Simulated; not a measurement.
The calculation used DFT PBE, scalar-relativistic, plane waves, PAW. All cells share a 420 eV cutoff and Γ-centred k meshes spaced at most about 0.3 Å⁻¹ (about 0.25 or finer for metals, 2π included). No spin polarisation in the final relaxations.

These are static total energies at zero pressure. All come from trial cells, and lower structures may exist.

Question: These unrelaxed guesses for Ti3W2N5 are each relaxed within their symmetry. Order them by the energy at which they end, lowest first.
A.

```cif
data_structure
_symmetry_space_group_name_H-M 'P-6m2'
_symmetry_Int_Tables_number 187
_cell_length_a 3.1207
_cell_length_b 3.1207
_cell_length_c 15.2798
_cell_angle_alpha 90.000
_cell_angle_beta 90.000
_cell_angle_gamma 120.000
_cell_volume 128.87
loop_
_atom_site_label
_atom_site_type_symbol
_atom_site_symmetry_multiplicity
_atom_site_Wyckoff_symbol
_atom_site_fract_x
_atom_site_fract_y
_atom_site_fract_z
_atom_site_occupancy
Ti1 Ti 2 g 0.00000 0.00000 0.80000 1
Ti2 Ti 1 a 0.00000 0.00000 0.00000 1
W1 W 2 g 0.00000 0.00000 0.40000 1
N1 N 2 i 0.66667 0.33333 0.70000 1
N2 N 2 i 0.66667 0.33333 0.90000 1
N3 N 1 f 0.66667 0.33333 0.50000 1
```

B.

```cif
data_structure
_symmetry_space_group_name_H-M 'P-6m2'
_symmetry_Int_Tables_number 187
_cell_length_a 3.1207
_cell_length_b 3.1207
_cell_length_c 15.2798
_cell_angle_alpha 90.000
_cell_angle_beta 90.000
_cell_angle_gamma 120.000
_cell_volume 128.87
loop_
_atom_site_label
_atom_site_type_symbol
_atom_site_symmetry_multiplicity
_atom_site_Wyckoff_symbol
_atom_site_fract_x
_atom_site_fract_y
_atom_site_fract_z
_atom_site_occupancy
Ti1 Ti 2 g 0.00000 0.00000 0.10000 1
Ti2 Ti 1 b 0.00000 0.00000 0.50000 1
W1 W 2 g 0.00000 0.00000 0.30000 1
N1 N 1 e 0.66667 0.33333 0.00000 1
N2 N 2 i 0.66667 0.33333 0.20000 1
N3 N 2 i 0.66667 0.33333 0.40000 1
```

Answer: B (ends in P-6m2, 0 meV/atom), A (ends in P-6m2, 99 meV/atom).

These runs have no spin–orbit coupling, which can matter for W. Cells relaxed within their symmetry can be saddle points. Some types were kept out of the candidates beforehand, so the set may lack a known form.

Cost: of two of the runs behind this (PBE cell relaxation; inputs of 10 atoms), the shorter took 4 min of wall time and the longer 9.1 min, on one thread of Intel Xeon at 2.5 GHz (Skylake/Cascade Lake). Launch command: `dft run input.yaml --threads 1 --pin off --max-ram 2560MiB --backend cpu --events-out ev --progress --plain --runs-dir out`. The hosts were shared, so the times are rough. The program was a development build.
